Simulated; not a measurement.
The calculation used DFT PBE, scalar-relativistic, plane waves, PAW. All cells share a 420 eV cutoff and Γ-centred k meshes spaced at most about 0.3 Å⁻¹ (about 0.25 or finer for metals, 2π included). Spin is collinear in cells that carry moments; the others ran without spin or lost their moments.

All energies are static (0 K, no zero-point motion).

Two relaxed structures of HfTi2Si2:

A. (no moments)

```
Hf Ti Si
1.0
     3.92464    0.00000    0.00000
    -1.96232    3.39884    0.00000
     0.00000    0.00000    6.86304
Hf Ti Si
1 2 2
Direct
  0.00000 0.00000 0.00000
  0.66667 0.33333 0.36920
  0.33333 0.66667 0.63080
  0.33333 0.66667 0.21866
  0.66667 0.33333 0.78134
```

B. (parallel moments up to 0.7 μB)

```
Hf Ti Si
1.0
     4.41141    0.00000    0.00000
    -2.20570    3.82039    0.00000
     0.00000    0.00000    7.19118
Hf Ti Si
1 2 2
Direct
  0.66667 0.33333 0.50000
  0.33333 0.66667 0.50000
  0.00000 0.00000 0.00000
  0.66667 0.33333 0.84719
  0.66667 0.33333 0.15281
```

Task: Which form is favoured at zero pressure, and by what margin per atom?

Result: A is lower, by 1.44 eV/atom. A has space group P-3m1 (No. 164), 18.3 Å³/atom and no gap on its mesh; B has space group P-6m2 (No. 187), 24.2 Å³/atom and no gap. Counting Si atoms around Hf and Ti (those within 1.25 times the shortest such distance or 1.15 times the sum of covalent radii, 1.27 where that leaves under three; a plus sign parts nearer from farther groups; the shortest distance is added where it exceeds 1.18 times the sum of covalent radii; a slash parts the counts of unlike sites), A has Hf 6, Ti 3+1 and B has Hf 2, Ti 6/6 from 3.6 Å. B holds Si–Si pairs (shortest 2.20 Å); in A the shortest Si–Si distance is 3.76 Å. Their magnetic states differ too. The denser one is the lower, and pressure would at first widen the difference. In A, Hf has 6 Si at 2.72 Å and 6 Ti at 3.40 Å; Ti is surrounded by 3 Si at 2.49 Å, 1 Si at 2.83 Å, 3 Ti at 2.89 Å and 3 Hf at 3.40 Å; Si is surrounded by 3 Ti at 2.49 Å, 3 Hf at 2.72 Å and 1 Ti at 2.83 Å. In B, Hf is surrounded by 2 Si at 2.50 Å and 3 Ti at 2.55 Å; Ti on its first site has 3 Hf at 2.55 Å; Si is surrounded by 1 Si at 2.20 Å, 1 Hf at 2.50 Å and 3 Ti at 2.77 Å; 1 more site not described. Both come from invented guesses.

Spin–orbit coupling, which can matter for Hf, is left out. Another magnetic order may lie lower. Cells relaxed within their symmetry can be saddle points.
